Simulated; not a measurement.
The calculation used DFT PBE, scalar-relativistic, plane waves, PAW. Several structures of Zr3SnSe were relaxed, and the powder pattern of one of them was computed from 10° to 70° in 2θ (λ = 1.5406 Å; lines under 1 % are left out).

Cu Kα1 powder pattern (kinematic, no thermal factors).
```tsv
2θ (°)	relative intensity
17.79	8
25.26	25
31.07	88
36.02	100
40.45	4
44.51	11
51.86	69
55.27	2
58.54	5
61.70	36
64.77	23
```

Question: Which structure gives it?
A. Space group P4/mmm (No. 123), tetragonal, a = 5.513 Å, c = 4.955 Å. Zr on a site of symmetry 4/mmm has 2 Se at 2.48 Å and 8 Zr at 3.71 Å; around Sn lie 4 Zr at 2.76 Å; Se has 2 Zr at 2.48 Å and 4 Zr at 2.76 Å; 1 more site not described.
B. Space group P4mm (No. 99), tetragonal, a = 4.219 Å, c = 7.197 Å. Zr on a site of symmetry 4mm is surrounded by 1 Se at 2.76 Å, 4 Sn at 3.00 Å and 4 Zr at 3.33 Å; Sn has 8 Zr at 3.00–3.08 Å; Se has 5 Zr at 2.76–2.82 Å; 1 more site not described.
C. Space group Pm-3m (No. 221), cubic, a = 4.982 Å. Zr is surrounded by 2 Se at 2.49 Å, 4 Sn at 3.52 Å and 8 Zr at 3.52 Å; Sn has 12 Zr at 3.52 Å; around Se lie 6 Zr at 2.49 Å.

Answer: C. Its strongest line, at 2θ = 36.02°, has d = λ/(2 sin θ) = 2.491 Å and is the (2 0 0) reflection of the conventional Pm-3m cell with a = 4.982 Å. The others have their strongest lines at 32.5° (A); 39.2° (B).

The cells needn't be stable.
